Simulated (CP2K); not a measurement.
# ZnCdTe2 at PBE/SZV: moving one setting at a time

Aim: start from a run with usual settings and see what each changed setting does to the results.

Method: PBE/SZV, atoms fixed, no spin polarisation, in CP2K 2026.2.

## Step 1: The starting structure

It takes space group R3m (No. 160, trigonal). The conventional cell has a = 4.471 Å, b = 4.471 Å, c = 22.070 Å, α = 90.00°, β = 90.00°, γ = 120.00°. Around Zn (site symmetry 3m) lie 4 Te at 2.64 to 2.70 Å. Around Cd (site symmetry 3m) lie 4 Te at 2.80 to 2.83 Å. Te (site symmetry 3m) is surrounded by 3 Zn at 2.70 Å and 1 Cd at 2.83 Å. Around Te (site symmetry 3m) lie 1 Zn at 2.64 Å and 3 Cd at 2.80 Å.

Structure file:

```cif
data_structure
_symmetry_space_group_name_H-M 'R3m:H'
_symmetry_Int_Tables_number 160
_cell_length_a 4.4713
_cell_length_b 4.4713
_cell_length_c 22.0702
_cell_angle_alpha 90.000
_cell_angle_beta 90.000
_cell_angle_gamma 120.000
_cell_volume 382.13
loop_
_atom_site_label
_atom_site_type_symbol
_atom_site_symmetry_multiplicity
_atom_site_Wyckoff_symbol
_atom_site_fract_x
_atom_site_fract_y
_atom_site_fract_z
_atom_site_occupancy
Zn1 Zn 3 a 0.66667 0.33333 0.33285 1
Cd1 Cd 3 a 0.33333 0.66667 0.16823 1
Te1 Te 3 a 0.33333 0.66667 0.29624 1
Te2 Te 3 a 0.00000 0.00000 0.11935 1
```

The structure type (ordered alloy on zincblende lattice) is imposed and need not be the compound's stable one.

## Step 2: The reference run

A small atomic basis brings errors of its own in gap and pressure, and the grid adds noise to the pressure.

The input, run.inp:

```
&GLOBAL
 PROJECT run
 RUN_TYPE ENERGY_FORCE
 PRINT_LEVEL LOW
&END GLOBAL
&FORCE_EVAL
 METHOD QS
 STRESS_TENSOR ANALYTICAL
 &DFT
  BASIS_SET_FILE_NAME BASIS_MOLOPT
  POTENTIAL_FILE_NAME GTH_POTENTIALS
  &QS
   EXTRAPOLATION USE_GUESS
  &END QS
  &MGRID
   CUTOFF 500
   REL_CUTOFF 50
  &END MGRID
  &XC
   &XC_FUNCTIONAL PBE
   &END XC_FUNCTIONAL
  &END XC
  &KPOINTS
   SCHEME MONKHORST-PACK 5 5 5
   SYMMETRY F
   FULL_GRID F
  &END KPOINTS
  &SCF
   ADDED_MOS 10
   EPS_SCF 1e-6
   MAX_SCF 80
   &DIAGONALIZATION
   &END DIAGONALIZATION
   &MIXING
    METHOD BROYDEN_MIXING
    ALPHA 0.3
   &END MIXING
   &SMEAR
    METHOD FERMI_DIRAC
    ELECTRONIC_TEMPERATURE [K] 232
   &END SMEAR
   &PRINT
    &ITERATION_INFO
    &END ITERATION_INFO
   &END PRINT
  &END SCF
  &PRINT
   &BAND_STRUCTURE
    FILE_NAME bands.bs
    ADDED_MOS 6
    &KPOINT_SET
     UNITS B_VECTOR
     SPECIAL_POINT 0.00000000 0.00000000 0.00000000
     NPOINTS 0
    &END KPOINT_SET
    &KPOINT_SET
     UNITS B_VECTOR
     SPECIAL_POINT -0.50000000 -0.50000000 -0.50000000
     NPOINTS 0
    &END KPOINT_SET
    &KPOINT_SET
     UNITS B_VECTOR
     SPECIAL_POINT -0.50000000 -0.18718888 -0.81281112
     NPOINTS 0
    &END KPOINT_SET
    &KPOINT_SET
     UNITS B_VECTOR
     SPECIAL_POINT -0.18718888 0.18718888 -0.50000000
     NPOINTS 0
    &END KPOINT_SET
    &KPOINT_SET
     UNITS B_VECTOR
     SPECIAL_POINT 0.00000000 0.00000000 -0.50000000
     NPOINTS 0
    &END KPOINT_SET
    &KPOINT_SET
     UNITS B_VECTOR
     SPECIAL_POINT 0.00000000 0.34359444 -0.34359444
     NPOINTS 0
    &END KPOINT_SET
    &KPOINT_SET
     UNITS B_VECTOR
     SPECIAL_POINT -0.34359444 0.00000000 -0.65640556
     NPOINTS 0
    &END KPOINT_SET
    &KPOINT_SET
     UNITS B_VECTOR
     SPECIAL_POINT -0.50000000 0.00000000 -0.50000000
     NPOINTS 0
    &END KPOINT_SET
   &END BAND_STRUCTURE
  &END PRINT
 &END DFT
 &SUBSYS
  &CELL
   A 7.79653496 0.00000000 0.00000000
   B 6.51439015 4.28353573 0.00000000
   C 6.51439015 1.94988254 3.81400530
  &END CELL
  &COORD
   SCALED
   Zn 1.00048325 0.00048325 0.00048325
   Cd 0.49844109 0.49844109 0.49844109
   Te 0.37042516 0.37042516 0.37042516
   Te 0.88065050 0.88065050 0.88065050
  &END COORD
  &KIND Zn
   BASIS_SET SZV-MOLOPT-SR-GTH
   POTENTIAL GTH-PBE
  &END KIND
  &KIND Cd
   BASIS_SET SZV-MOLOPT-SR-GTH
   POTENTIAL GTH-PBE
  &END KIND
  &KIND Te
   BASIS_SET SZV-MOLOPT-SR-GTH
   POTENTIAL GTH-PBE
  &END KIND
 &END SUBSYS
 &PRINT
  &STRESS_TENSOR
  &END STRESS_TENSOR
  &FORCES
  &END FORCES
 &END PRINT
&END FORCE_EVAL
```

The run is started by

```console
> cp2k.psmp -i run.inp
```

Log, cut to the lines that bear on the results:

```text
[...]
 CP2K| version string:                                       CP2K version 2026.2
[...]
                             - Atoms:                                          4
[...]
                             - Spherical basis functions:                     26
[...]
 Number of electrons:                                                         36
[...]
     1 NoMix/Diag. 0.30E+00    0.9     1.45453706      -122.9936230748 -1.23E+02
[...]
    12 Broy./Diag. 0.30E+00    1.3     0.00000096      -122.9467016486 -3.58E-06
  *** SCF run converged in    12 steps ***
[...]
  Overlap energy of the core charge distribution:               0.00000000387287
  Self energy of the core charge distribution:               -188.83101355700211
  Core Hamiltonian energy:                                     57.20753635314173
  Hartree energy:                                              28.03501953734115
  Exchange-correlation energy:                                -19.35824398596129
  Electronic entropic energy:                                  -0.00000000000000
  Fermi energy:                                                 0.13951537121916
  Total energy:                                              -122.94670164860761
  Total energy (extrapolated to T->0):                       -122.94670164860761
[...]
 ENERGY| Total FORCE_EVAL ( QS ) energy [hartree]           -122.946691100777770
 FORCES| Atomic forces [hartree/bohr]
 FORCES|   Atom     x               y               z               |f|
 FORCES|      1  2.92273962E-03  8.74976052E-04  5.35069973E-04   3.09746507E-03
 FORCES|      2 -1.17305096E-03 -3.51881300E-04 -2.13571422E-04   1.24317406E-03
 FORCES|      3 -1.75922692E-03 -5.24926904E-04 -3.23174806E-04   1.86410020E-03
 FORCES|      4  1.12037511E-03  3.34327053E-04  2.05117942E-04   1.18705027E-03
 FORCES| Sum     1.11083686E-03  3.32494901E-04  2.03441688E-04
 FORCES| Total atomic force                                       1.17724250E-03
 STRESS| Analytical stress tensor [bar]
 STRESS|                        x                   y                   z
 STRESS|      x        3.69544619341E+04   9.81758583948E+02   6.03013332906E+02
 STRESS|      y        9.81758583948E+02   3.39703771355E+04   1.81178822733E+02
 STRESS|      z        6.03013332906E+02   1.81178822733E+02   3.37837144718E+04
 STRESS| 1/3 Trace                                             3.49028511804E+04
 STRESS| Determinant                                           4.23647092940E+13
[...]
```

It took 18 s on 2 threads of Arm Neoverse V1, shared host; peak memory 0.83 GiB.

Gap 1.25 eV; pressure 3.5 GPa.

## Step 3: Change: REL_CUTOFF = 80

run.inp, as its differences from that of step 2:

```diff
@@ -16,3 +16,3 @@
    CUTOFF 500
-   REL_CUTOFF 50
+   REL_CUTOFF 80
   &END MGRID
```

The run is started by

```console
> cp2k.psmp -i run.inp
```

Log, cut to the lines that bear on the results:

```text
[...]
 CP2K| version string:                                       CP2K version 2026.2
[...]
                             - Atoms:                                          4
[...]
                             - Spherical basis functions:                     26
[...]
 Number of electrons:                                                         36
[...]
     1 NoMix/Diag. 0.30E+00    1.2     1.45453703      -122.9936230804 -1.23E+02
[...]
    12 Broy./Diag. 0.30E+00    1.8     0.00000096      -122.9467016472 -3.58E-06
  *** SCF run converged in    12 steps ***
[...]
  Overlap energy of the core charge distribution:               0.00000000387287
  Self energy of the core charge distribution:               -188.83101355700211
  Core Hamiltonian energy:                                     57.20753634231711
  Hartree energy:                                              28.03501937724469
  Exchange-correlation energy:                                -19.35824381366100
  Electronic entropic energy:                                  -0.00000000000000
  Fermi energy:                                                 0.13951536752657
  Total energy:                                              -122.94670164722841
  Total energy (extrapolated to T->0):                       -122.94670164722841
[...]
 ENERGY| Total FORCE_EVAL ( QS ) energy [hartree]           -122.946691101617887
 FORCES| Atomic forces [hartree/bohr]
 FORCES|   Atom     x               y               z               |f|
 FORCES|      1  2.92265009E-03  8.74949253E-04  5.35053576E-04   3.09737018E-03
 FORCES|      2 -1.17311215E-03 -3.51899615E-04 -2.13582628E-04   1.24323891E-03
 FORCES|      3 -1.75929590E-03 -5.24947553E-04 -3.23187442E-04   1.86417331E-03
 FORCES|      4  1.12033835E-03  3.34316050E-04  2.05111210E-04   1.18701131E-03
 FORCES| Sum     1.11058039E-03  3.32418135E-04  2.03394715E-04
 FORCES| Total atomic force                                       1.17697070E-03
[...]
```

Wall time 25 s (2 threads of Arm Neoverse V1, shared host); peak memory 0.83 GiB.

Against the reference run the gap moves by 0.00 eV and the energy by 0.0 meV/atom.

## Step 4: Change: REL_CUTOFF = 30

run.inp, as its differences from that of step 3:

```diff
@@ -16,3 +16,3 @@
    CUTOFF 500
-   REL_CUTOFF 80
+   REL_CUTOFF 30
   &END MGRID
```

The run is started by

```console
> cp2k.psmp -i run.inp
```

Log, cut to the lines that bear on the results:

```text
[...]
 CP2K| version string:                                       CP2K version 2026.2
[...]
                             - Atoms:                                          4
[...]
                             - Spherical basis functions:                     26
[...]
 Number of electrons:                                                         36
[...]
     1 NoMix/Diag. 0.30E+00    0.8     1.45457551      -122.9938926637 -1.23E+02
[...]
    12 Broy./Diag. 0.30E+00    1.2     0.00000093      -122.9469469453 -3.58E-06
  *** SCF run converged in    12 steps ***
[...]
  Overlap energy of the core charge distribution:               0.00000000387287
  Self energy of the core charge distribution:               -188.83101355700211
  Core Hamiltonian energy:                                     57.20786130280198
  Hartree energy:                                              28.03476842611629
  Exchange-correlation energy:                                -19.35856312110058
  Electronic entropic energy:                                  -0.00000000000000
  Fermi energy:                                                 0.13954255279426
  Total energy:                                              -122.94694694531154
  Total energy (extrapolated to T->0):                       -122.94694694531154
[...]
 ENERGY| Total FORCE_EVAL ( QS ) energy [hartree]           -122.946936681489404
 FORCES| Atomic forces [hartree/bohr]
 FORCES|   Atom     x               y               z               |f|
 FORCES|      1  2.64361474E-03  7.91428793E-04  4.83950313E-04   2.80165422E-03
 FORCES|      2 -4.08390896E-04 -1.23003800E-04 -7.35293973E-05   4.32804379E-04
 FORCES|      3 -1.76341170E-03 -5.26179411E-04 -3.23941232E-04   1.86853512E-03
 FORCES|      4  1.08298870E-03  3.23136281E-04  1.98270808E-04   1.14742882E-03
 FORCES| Sum     1.55480085E-03  4.65381862E-04  2.84750492E-04
 FORCES| Total atomic force                                       1.64774659E-03
[...]
```

Run time: 16 s. Hardware: 2 threads of Arm Neoverse V1, shared host; peak memory 0.83 GiB.

Against the reference run the gap moves by 0.00 eV and the energy by -1.7 meV/atom.

## Step 5: Change: XC_FUNCTIONAL = BLYP

run.inp, as its differences from that of step 4:

```diff
@@ -16,6 +16,6 @@
    CUTOFF 500
-   REL_CUTOFF 30
+   REL_CUTOFF 50
   &END MGRID
   &XC
-   &XC_FUNCTIONAL PBE
+   &XC_FUNCTIONAL BLYP
    &END XC_FUNCTIONAL
```

The run is started by

```console
> cp2k.psmp -i run.inp
```

Log, cut to the lines that bear on the results:

```text
[...]
 CP2K| version string:                                       CP2K version 2026.2
[...]
                             - Atoms:                                          4
[...]
                             - Spherical basis functions:                     26
[...]
 Number of electrons:                                                         36
[...]
     1 NoMix/Diag. 0.30E+00    0.8     1.45843385      -122.8687598137 -1.23E+02
[...]
    13 Broy./Diag. 0.30E+00    1.2     0.00000083      -122.8099188392  6.57E-06
  *** SCF run converged in    13 steps ***
[...]
  Overlap energy of the core charge distribution:               0.00000000387287
  Self energy of the core charge distribution:               -188.83101355700211
  Core Hamiltonian energy:                                     57.25887116440364
  Hartree energy:                                              27.99474382975487
  Exchange-correlation energy:                                -19.23252028020675
  Electronic entropic energy:                                  -0.00000000000000
  Fermi energy:                                                 0.14991376240011
  Total energy:                                              -122.80991883917747
  Total energy (extrapolated to T->0):                       -122.80991883917747
[...]
 ENERGY| Total FORCE_EVAL ( QS ) energy [hartree]           -122.809913684734823
 FORCES| Atomic forces [hartree/bohr]
 FORCES|   Atom     x               y               z               |f|
 FORCES|      1  4.42750901E-04  1.32674321E-04  8.08772734E-05   4.69224860E-04
 FORCES|      2 -1.52251411E-03 -4.56490818E-04 -2.77559050E-04   1.61352785E-03
 FORCES|      3 -1.71356639E-03 -5.11242915E-04 -3.14822288E-04   1.81570707E-03
 FORCES|      4  1.27422751E-03  3.80362903E-04  2.33291471E-04   1.35009503E-03
 FORCES| Sum    -1.51910210E-03 -4.54696509E-04 -2.78212594E-04
 FORCES| Total atomic force                                       1.60991377E-03
[...]
```

It took 18 s on 2 threads of Arm Neoverse V1, shared host; peak memory 0.84 GiB.

Totals of another method or basis aren't compared here.

## Step 6: Change: KPOINTS = 7x7x7

run.inp, as its differences from that of step 5:

```diff
@@ -19,3 +19,3 @@
   &XC
-   &XC_FUNCTIONAL BLYP
+   &XC_FUNCTIONAL PBE
    &END XC_FUNCTIONAL
@@ -23,3 +23,3 @@
   &KPOINTS
-   SCHEME MONKHORST-PACK 5 5 5
+   SCHEME MONKHORST-PACK 7 7 7
    SYMMETRY F
```

The run is started by

```console
> cp2k.psmp -i run.inp
```

Log, cut to the lines that bear on the results:

```text
[...]
 CP2K| version string:                                       CP2K version 2026.2
[...]
                             - Atoms:                                          4
[...]
                             - Spherical basis functions:                     26
[...]
 Number of electrons:                                                         36
[...]
     1 NoMix/Diag. 0.30E+00    1.1     1.45145316      -122.9936230748 -1.23E+02
[...]
    13 Broy./Diag. 0.30E+00    1.5     0.00000081      -122.9472116324  6.11E-06
  *** SCF run converged in    13 steps ***
[...]
  Overlap energy of the core charge distribution:               0.00000000387287
  Self energy of the core charge distribution:               -188.83101355700211
  Core Hamiltonian energy:                                     57.20525344864724
  Hartree energy:                                              28.03621195804664
  Exchange-correlation energy:                                -19.35766348594798
  Electronic entropic energy:                                  -0.00000000000000
  Fermi energy:                                                 0.14035586536296
  Total energy:                                              -122.94721163238331
  Total energy (extrapolated to T->0):                       -122.94721163238331
[...]
 ENERGY| Total FORCE_EVAL ( QS ) energy [hartree]           -122.947207030291210
 FORCES| Atomic forces [hartree/bohr]
 FORCES|   Atom     x               y               z               |f|
 FORCES|      1  3.00633784E-03  9.00002430E-04  5.50371110E-04   3.18606025E-03
 FORCES|      2 -1.09997185E-03 -3.30005880E-04 -2.00190055E-04   1.16572639E-03
 FORCES|      3 -1.83370626E-03 -5.47225127E-04 -3.36803777E-04   1.94303134E-03
 FORCES|      4  1.03583820E-03  3.09023414E-04  1.89636035E-04   1.09745983E-03
 FORCES| Sum     1.10849793E-03  3.31794837E-04  2.03013313E-04
 FORCES| Total atomic force                                       1.17476375E-03
[...]
```

Wall time 22 s (2 threads of Arm Neoverse V1, shared host); peak memory 0.83 GiB.

Against the reference run the gap moves by 0.00 eV and the energy by -3.5 meV/atom.

## Step 7: Change: KPOINTS = 4x4x4

run.inp, as its differences from that of step 6:

```diff
@@ -23,3 +23,3 @@
   &KPOINTS
-   SCHEME MONKHORST-PACK 7 7 7
+   SCHEME MONKHORST-PACK 4 4 4
    SYMMETRY F
```

The run is started by

```console
> cp2k.psmp -i run.inp
```

Log, cut to the lines that bear on the results:

```text
[...]
 CP2K| version string:                                       CP2K version 2026.2
[...]
                             - Atoms:                                          4
[...]
                             - Spherical basis functions:                     26
[...]
 Number of electrons:                                                         36
[...]
     1 NoMix/Diag. 0.30E+00    0.8     1.45951871      -122.9936230748 -1.23E+02
[...]
    12 Broy./Diag. 0.30E+00    1.2     0.00000082      -122.9452782322 -3.86E-06
  *** SCF run converged in    12 steps ***
[...]
  Overlap energy of the core charge distribution:               0.00000000387287
  Self energy of the core charge distribution:               -188.83101355700211
  Core Hamiltonian energy:                                     57.21257233687385
  Hartree energy:                                              28.03251825509239
  Exchange-correlation energy:                                -19.35935527101306
  Electronic entropic energy:                                  -0.00000000000000
  Fermi energy:                                                 0.15375664696370
  Total energy:                                              -122.94527823217605
  Total energy (extrapolated to T->0):                       -122.94527823217605
[...]
 ENERGY| Total FORCE_EVAL ( QS ) energy [hartree]           -122.945268175110996
 FORCES| Atomic forces [hartree/bohr]
 FORCES|   Atom     x               y               z               |f|
 FORCES|      1  2.70078397E-03  8.08530826E-04  4.94444142E-04   2.86224233E-03
 FORCES|      2 -1.38533434E-03 -4.15424344E-04 -2.52445310E-04   1.46814756E-03
 FORCES|      3 -1.59914108E-03 -4.76999445E-04 -2.93882421E-04   1.69444609E-03
 FORCES|      4  1.39678098E-03  4.17062097E-04  2.55737858E-04   1.47997965E-03
 FORCES| Sum     1.11308953E-03  3.33169134E-04  2.03854268E-04
 FORCES| Total atomic force                                       1.17962983E-03
[...]
```

Wall time 17 s (2 threads of Arm Neoverse V1, shared host); peak memory 0.83 GiB.

Against the reference run the gap moves by -0.01 eV and the energy by +9.7 meV/atom.

## Step 8: Change: MAX_SCF = 2

run.inp, as its differences from that of step 7:

```diff
@@ -23,3 +23,3 @@
   &KPOINTS
-   SCHEME MONKHORST-PACK 4 4 4
+   SCHEME MONKHORST-PACK 5 5 5
    SYMMETRY F
@@ -30,3 +30,3 @@
    EPS_SCF 1e-6
-   MAX_SCF 80
+   MAX_SCF 2
    &DIAGONALIZATION
```

The run is started by

```console
> cp2k.psmp -i run.inp
```

Log:

```text
[... start of the log left out ...]
 * /| |                                                                        *
 *******************************************************************************

 ===== Routine Calling Stack =====

            4 scf_env_do_scf
            3 qs_energies
            2 qs_forces
            1 CP2K

Program received signal SIGABRT: Process abort signal.

Backtrace for this error:
#0  0x503a301df957 in ???
#1  0x503a50a94cac in __pthread_kill_implementation
#2  0x503a50a3bfb7 in raise
#3  0x503a50a25d37 in abort
#4  0x503a308b2d83 in ???
#5  0x503a308b4297 in ???
#6  0x503a317899ab in ???
#7  0x503a31793c7b in ???
#8  0x503a3160555b in ???
#9  0x503a30494d13 in ???
#10  0x503a3028a0cf in ???
#11  0x503a30b6745f in ???
#12  0x503a30b69d0b in ???
#13  0x503a30280db3 in ???
#14  0x503a3027ef13 in ???
#15  0x503a50a26573 in __libc_start_call_main
#16  0x503a50a26657 in __libc_start_main_impl
#17  0x503a3027f06f in ???
#18  0xffffffffffffffff in ???
```

Wall time 3.9 s (2 threads of Arm Neoverse V1, shared host); peak memory 0.76 GiB.

The run did not converge: «SCF run NOT converged».

## Step 9: Results

| change | ends | gap (eV) | energy (meV/atom) | pressure (GPa) | time |
| --- | --- | --- | --- | --- | --- |
| none | converged | 1.25 | 0 | 3.5 | 18 s |
| REL_CUTOFF = 80 | converged | 0.00 | 0.0 | 0.0 | 25 s |
| REL_CUTOFF = 30 | converged | 0.00 | -1.7 | +0.1 | 16 s |
| XC_FUNCTIONAL = BLYP | converged | -0.03 | – | +2.6 | 18 s |
| KPOINTS = 7x7x7 | converged | 0.00 | -3.5 | 0.0 | 22 s |
| KPOINTS = 4x4x4 | converged | -0.01 | +9.7 | +0.1 | 17 s |
| MAX_SCF = 2 | not converged | – | – | – | 3.9 s |

The first row holds values, the others changes from it. Keys are the program's: temperature in eV (tblite) or K (CP2K), cutoffs in Ry, CUTOFP in Å. Among the numerical settings, KPOINTS = 4x4x4 moves the energy most (+9.7 meV/atom). 1 of the 6 changes gave no result. The changed runs test settings; they are no properties of the crystal.
